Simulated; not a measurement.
All numbers below come from DFT PBE, scalar-relativistic, plane waves, PAW. All cells share a 420 eV cutoff and Γ-centred k meshes spaced at most about 0.3 Å⁻¹ (about 0.25 or finer for metals, 2π included). No spin polarisation.

These are static total energies at zero pressure.

Question: Order these relaxed structures of Ga₂GeO₃ by energy, lowest first, with the energy over the lowest of them.
A.

Space group Cmmm (No. 65). a = 4.365 Å, b = 8.988 Å, c = 4.438 Å, α = 90.00°, β = 90.00°, γ = 90.00°
```csv
atom,site,symmetry,x,y,z
Ga,4j,m2m,0.5000,0.8695,0.5000
Ge,2a,mmm,0.0000,0.0000,0.0000
O,4j,m2m,0.0000,0.8386,0.5000
O,2b,mmm,0.5000,0.0000,0.0000
```

B.

Space group P4/mmm (No. 123). a = 3.111 Å, b = 3.111 Å, c = 11.170 Å, α = 90.00°, β = 90.00°, γ = 90.00°
| atom | site | symmetry | x | y | z |
| --- | --- | --- | --- | --- | --- |
| Ga | 2g | 4mm | 0.0000 | 0.0000 | 0.3929 |
| Ge | 1c | 4/mmm | 0.5000 | 0.5000 | 0.0000 |
| O | 1a | 4/mmm | 0.0000 | 0.0000 | 0.0000 |
| O | 2g | 4mm | 0.0000 | 0.0000 | 0.7572 |

Answer: A (0 meV/atom), B (700 meV/atom). Counting O atoms around Ga and Ge (those within 1.25 times the shortest such distance or 1.15 times the sum of covalent radii; a plus sign parts nearer from farther groups; the shortest distance is added where it is long for a bond): A has Ga 1+2, Ge 2+4; B has Ga 1, Ge 4 from 2.2 Å. Both come from invented guesses. The lowest form computed isn't among them: it has space group P6/mmm (No. 191), 12.2 Å³/atom and lies 67 meV/atom below the best shown.

Weakly bound directions are ill-defined at this level, which has no dispersion term (Cmmm, P4/mmm), and this can change margins and order among such cells. Cells relaxed within their symmetry can be saddle points. Some types were kept out of the candidates beforehand, so the set may lack a known form.
